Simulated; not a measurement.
# BaMg₂, a known structure type with other elements, at an estimated volume

```
Ba Mg
1.0
     3.26627    5.62580    0.11720
    -3.22829    5.60388    0.13509
    -0.02844    0.23153   10.24960
Ba Mg
4 8
Direct
  0.33742 0.33798 0.06133
  0.66500 0.67166 0.55760
  0.33790 0.33179 0.43964
  0.66432 0.67288 0.94729
  0.00586 0.00174 0.00145
  0.99502 0.00201 0.50004
  0.84149 0.84708 0.25394
  0.16295 0.66662 0.75187
  0.33966 0.82928 0.25637
  0.15159 0.17373 0.74833
  0.83639 0.32357 0.24374
  0.68404 0.15569 0.75219
```

Single point with r2SCAN, no spin polarisation. Cutoff 500 eV, PAW datasets, 3×3×2 (shifted by 0, 0.5, 0 steps) k mesh, fermi-dirac filling (width 0.1 eV).

Task: What is the formation energy?

Result: -0.06 eV an atom against the elements' usual phases (free molecules for gases, crystals otherwise, with no correction for O₂ or N₂), so it is bound against them; other compounds may still compete. Relaxing would lower it.

Task: What happens at the Fermi level?

Result: It is a metal, with about 10 states/eV a cell as the mean within 0.25 eV of the Fermi level.

Task: Where is the largest force?

Result: The largest is on Mg11: 0.27 eV/Å, components (0.06, 0.12, 0.23). It makes 105° with the line to a nearest neighbour, Mg7 at 3.06 Å.

Task: What do density and ELF say about some of the short contacts?

Result: Mg–Mg at 3.06 Å: least valence density 0.11 e/Å³ and ELF 0.55 there. Ba–Mg at 3.57 Å: least valence density 0.08 e/Å³ and ELF 0.26 there. Ba–Ba at 3.85 Å: least valence density 0.05 e/Å³ and ELF 0.02 there. These are pseudo-fields; inside the PAW spheres they differ from the all-electron ones.

Task: What does the stress say?

Result: The pressure is 2.3 GPa (compression positive), so with the atoms held at these fractions the cell would first expand. The principal stresses 1.3, 2.3, 3.1 GPa differ, so its shape would change too.

Origin: a known structure type with other elements, at an estimated volume, so it need not be a known compound. Caveats: the k mesh is coarse if the cell is a metal.

Cost: the run behind this (12 atoms in its input) took 41 s on one thread (processor not recorded). Command: `dft run input.yaml --threads 1 --pin off --max-ram 2560MiB --backend cpu --events-out ev --progress --plain --runs-dir out`. The program was a development build.
